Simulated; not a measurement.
CaHfO3, cubic perovskite at its r2SCAN geometry, run at 3 levels of theory. These are computed values for a spin-unpolarised cell that may be hypothetical; none is a measurement.

The LDA input:
```yaml
crystal:
  lattice:
    - [4.0818564988, 0.0, 0.0]
    - [0.0, 4.0818564988, 0.0]
    - [0.0, 0.0, 4.0818564988]
  atoms:
    - { symbol: Ca, position: [0.0, 0.0, 0.0] }
    - { symbol: Hf, position: [0.5, 0.5, 0.5] }
    - { symbol: O, position: [0.5, 0.5, 0.0] }
    - { symbol: O, position: [0.5, 0.0, 0.5] }
    - { symbol: O, position: [0.0, 0.5, 0.5] }
kpoints:
  mp_grid: { grid: [6, 6, 6] }
  band_path:
    path: [[0.0, 0.0, 0.0], [0.0, 0.5, 0.0], [0.5, 0.5, 0.0], [0.5, 0.5, 0.5]]
    npoints: 1
hamiltonian:
  xc: lda
scf:
  occupations: { method: fixed }
  n_extra_bands: 5
output:
  forces: true
  stress: true
  eigenvalues: true
```

Main results, then, where recorded, the levels near the gap in eV from the Fermi energy (columns number the bands from 0), one row a point of the path (Γ, X, M, R):
```
Crystal: 5 atoms, lattice volume = 68.010 Å³
Symmetry: 48 space group operations
Space group: Pm-3m (ITA 221)
```
```
Basis set: ecut = 420 eV, 1357 PW (Γ)
k-points: 20 of 216
SCF 1 converged in 7 iterations: F = -18924.051984 eV  dr2 = 3.48e-8
Free energy (F): -18924.051984 eV
Fermi energy:    9.945826 eV
--- Stress (GPa, compression-positive) ---
       -5.869098       0.000000       0.000000
        0.000000      -5.869098       0.000000
        0.000000       0.000000      -5.869098
  P = ⅓ Tr σ = -5.8691 GPa (-58.691 kbar)
```
```tsv
band_23	band_24	band_25	band_26	band_27	band_28	band_29
-0.976	-0.212	-0.212	-0.212	3.568	3.568	3.568
-1.996	-1.628	-0.379	-0.379	4.331	5.290	5.430
-1.685	-1.685	-0.821	-0.079	5.393	5.558	6.090
-3.994	0.000	0.000	0.000	5.036	5.036	5.036
```

The LDA gap is indirect, 3.57 eV (R to Γ), below the direct gap of 3.78 eV at Γ.

r2SCAN. Against the first input these blocks differ (the band path and keys that only write files left aside):
```yaml
hamiltonian:
  xc: r2scan
```

```
Basis set: ecut = 500 eV, 1743 PW (Γ)
k-points: 20 of 216
SCF 1 converged in 8 iterations: F = -19270.066095 eV  dr2 = 2.90e-9
Free energy (F): -19270.066095 eV
Fermi energy:    10.007038 eV
--- Stress (GPa, compression-positive) ---
        0.009225       0.000000       0.000000
        0.000000       0.009225       0.000000
        0.000000       0.000000       0.009225
  P = ⅓ Tr σ = 0.0092 GPa (0.092 kbar)
```
```tsv
band_23	band_24	band_25	band_26	band_27	band_28	band_29
-1.002	-0.237	-0.237	-0.237	4.299	4.299	4.299
-2.011	-1.607	-0.408	-0.408	5.073	5.961	6.058
-1.686	-1.686	-0.865	-0.073	6.047	6.195	6.754
-3.973	0.000	0.000	0.000	5.710	5.710	5.710
```

With r2SCAN the valence top lies at R and the conduction bottom at Γ, 4.30 eV higher; the smallest vertical gap, at Γ, is 4.54 eV. The mean stress is close to zero (0.01 GPa).

r2SCAN0. Against the first input these blocks differ (the band path and keys that only write files left aside):
```yaml
kpoints:
  mp_grid: { grid: [4, 4, 4] }
hamiltonian:
  xc: r2scan0
```

```
Basis set: ecut = 500 eV, 1743 PW (Γ)
k-points: 10 of 64
SCF 1 stopped early in 3 iterations: F = -19270.063660 eV  dr2 = 1.34e-3
Exchange kernel: α = 0.2500, full range, Wigner–Seitz truncation, v(0) = 9136.4677 eV·Å³, q-mesh 4×4×4
SCF 2 stopped early in 8 iterations: F = -19264.357987 eV  dr2 = 9.56e-7
hybrid outer 1: dexx = +2.367e-2 eV, tail = 5.78e-4 eV
SCF 3 converged in 5 iterations: F = -19264.357970 eV  dr2 = 2.81e-9
hybrid outer 2: dexx = +2.092e-6 eV, tail = 5.37e-7 eV, Δε = 7.32e-3 eV
SCF 4 converged in 2 iterations: F = -19264.357970 eV  dr2 = 2.77e-10
hybrid outer 3: dexx = +2.570e-9 eV, tail = 1.10e-9 eV, Δε = 1.97e-4 eV, ΔF = 4.61e-26 eV/Å
Free energy (F): -19264.357970 eV
Fermi energy:    8.709734 eV
--- Stress (GPa, compression-positive) ---
       -1.875755       0.000000       0.000000
        0.000000      -1.875755       0.000000
        0.000000       0.000000      -1.875755
  P = ⅓ Tr σ = -1.8758 GPa (-18.758 kbar)
```
```tsv
band_23	band_24	band_25	band_26	band_27	band_28	band_29
-1.085	-0.350	-0.350	-0.350	6.492	6.492	6.492
-2.197	-1.721	-0.533	-0.533	7.264	8.409	8.576
-1.843	-1.843	-1.063	-0.076	8.606	8.790	9.292
-4.284	0.000	0.000	0.000	8.190	8.190	8.190
```

With r2SCAN0 the valence top lies at R and the conduction bottom at Γ, 6.49 eV higher; the smallest vertical gap, at Γ, is 6.84 eV. The mean pressure is -1.9 GPa (compression positive), so r2SCAN0 would shrink the cell's volume. (The program warns that its thresholds are loose for a hybrid's stress.)

The hybrids run on coarser meshes, which limits their stresses and small splittings of levels.

Totals of different functionals can't be compared.

No spin-orbit coupling is included; it can move band edges with weight on the heavy atoms by tenths of an eV.

The meshes of the hybrids are coarse, so their gaps aren't converged to the digits shown.

Cost: 5 of the runs behind this (inputs of 5 atoms) needed 2 to 16 s of wall time each (median 4.3 s), on 2 threads (processor not recorded). For example: LDA single point, 2 s; r2SCAN single point, 4.3 s; r2SCAN relaxation, 16 s. Launch command: `dft run input.yaml --threads 2 --pin off --max-ram 18432MiB --backend cpu --events-out ev --progress --plain --runs-dir out`. This isn't a like-for-like benchmark. The program was a development build.
